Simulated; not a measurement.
Level of theory: DFT PBE, scalar-relativistic, plane waves, PAW. Settings: cutoff 420 eV, Γ-centred meshes spaced at most about 0.3 Å⁻¹, and about 0.25 Å⁻¹ or finer for metals (2π included), Gaussian smearing. No spin polarisation.

These are static total energies at zero pressure.

Question: Order these relaxed structures of Ta₄Al by energy, lowest first, with the energy over the lowest of them.
A.

Space group I4/m (No. 87). a = 6.383 Å, b = 6.383 Å, c = 4.410 Å, α = 90.00°, β = 90.00°, γ = 90.00°
```
atom  site  symmetry       x       y       z
  Ta    8h       m.. 0.2044  0.3918  0.0000
  Al    2a     4/m.. 0.0000  0.0000  0.0000
```

B.

Space group I4/mmm (No. 139). a = 3.403 Å, b = 3.403 Å, c = 15.291 Å, α = 90.00°, β = 90.00°, γ = 90.00°
| atom | site | symmetry | x | y | z |
| --- | --- | --- | --- | --- | --- |
| Ta | 4e | 4mm | 0.0000 | 0.0000 | 0.1968 |
| Ta | 4e | 4mm | 0.5000 | 0.5000 | 0.0956 |
| Al | 2a | 4/mmm | 0.0000 | 0.0000 | 0.0000 |

C.

Space group R-3m:H (No. 166). a = 4.671 Å, b = 4.671 Å, c = 14.200 Å, α = 90.00°, β = 90.00°, γ = 120.00°
```json
{"atom": "Ta", "site": "6c", "symmetry": "3m", "x": "0.6667", "y": "0.3333", "z": "0.7344"}
{"atom": "Ta", "site": "6c", "symmetry": "3m", "x": "0.0000", "y": "0.0000", "z": "0.7976"}
{"atom": "Al", "site": "3a", "symmetry": "-3m", "x": "0.0000", "y": "0.0000", "z": "0.0000"}
```

Answer: B (0 meV/atom), C (96 meV/atom), A (118 meV/atom). Counting all near atoms (those within 1.25 times the shortest distance at each site; a plus sign parts nearer from farther groups): B has Ta 14, Al 10+4; C has Ta 8+6, Al 8+6; A has Ta 12, Al 12. All come from invented guesses.

For metals, differences of a few meV/atom aren't resolved. These runs have no spin–orbit coupling, which can matter for Ta. Cells relaxed within their symmetry can be saddle points. Some candidate types were left out of the draw beforehand, so a known form may be missing.
